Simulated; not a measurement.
Bulk crystal (LaHg2) after relaxation:

```xyz
3
Lattice="5.0935 0.0000 0.0000 -2.5468 4.4111 0.0000 0.0000 0.0000 3.5996" Properties=species:S:1:pos:R:3 pbc="T T T"
La    0.0000    0.0000    0.0000
Hg    0.0000    2.9408    1.7998
Hg    2.5468    1.4704    1.7998
```

Miller indices refer to the conventional cell of P6/mmm (No. 191), a = 5.094 Å, b = 5.094 Å, c = 3.600 Å, α = 90.00°, β = 90.00°, γ = 120.00°.

Consider the (100) slab of 9 planes, 11.8 Å thick with 15 Å of vacuum as cut; outer planes Hg (top) and Hg (bottom), all atoms relaxed.

The calculation used an electronic-structure code, DFT PBE, scalar-relativistic, plane waves, PAW. Cutoff 420 eV; k points 7×10×1 on the computed 9-atom cell (Γ-centred); Gaussian smearing, width 0.10 eV; no spin polarisation. A dipole correction removes the field between periodic images along c.

(1) Give the surface energy (mean of both faces).

(2) Estimate the work function.

(3) The top two planes lie 1.470 Å apart in the bulk. How does relaxation change this?

Slabs this thin can still miss converged surface energies by a few hundredths of a J/m² and work functions by about a tenth of an eV. Other terminations of this plane can be more stable.

Spin-orbit coupling is left out, which matters for the bands of heavy elements. The AlB2 structure is a prototype's; whether LaHg2 takes it wasn't checked.

Results:

(1) 0.82 J/m².

(2) 4.15 eV.

(3) The spacing becomes 1.741 Å (+18.4 %).

γ = (E_slab − N·E_bulk)/2A = 1.866 eV / (2 × 18.33 Å²) = 50.9 meV/Å² = 0.82 J/m², with N = 9 atoms. The top two spacings change in opposite senses (+18.4 and -6.1 %).

The top Hg plane moves away from the La plane beneath it, whereas the outer layer of a simple metal usually contracts. The cut removes two of the three nearest Hg neighbours of each outer Hg atom and leaves one directly below, in the third plane. Because the +18.4 % expansion outweighs the -6.1 % contraction, this remaining Hg–Hg contact lengthens too, so the lost bonds are not made up for by a stronger one underneath.

The likely reason is the bonding of Hg: its filled 6s shell favours only weak cohesion, and in the compound it depends on electrons from electropositive La and on 6p mixing within the Hg network. Hg displaced outwards over La resembles the rumpling of a polar compound, with the electron-richer species outermost. The moderate surface energy fits weak Hg bonding, and the work function of 4.15 eV lies between those of the two elements, as expected for Hg above La. Without a charge analysis, the relaxation alone can't separate charge transfer from the loss of Hg–Hg bonding.

Wall-clock times, where recorded: PBE cell relaxation (3 atoms), 26 s; PBE single point (2 runs, 3 to 9 atoms), 7.8 to 51 s each; PBE relaxation (9 atoms), 7.2 min. They ran on 2 threads of Arm Neoverse V2. Launch command: `dft run input.yaml --threads 2 --pin off --max-ram 5632MiB --backend cpu --events-out ev --progress --plain --runs-dir out`. The times give a sense of scale, and aren't a controlled comparison. The hosts were shared, so the times are rough. The program was a development build.
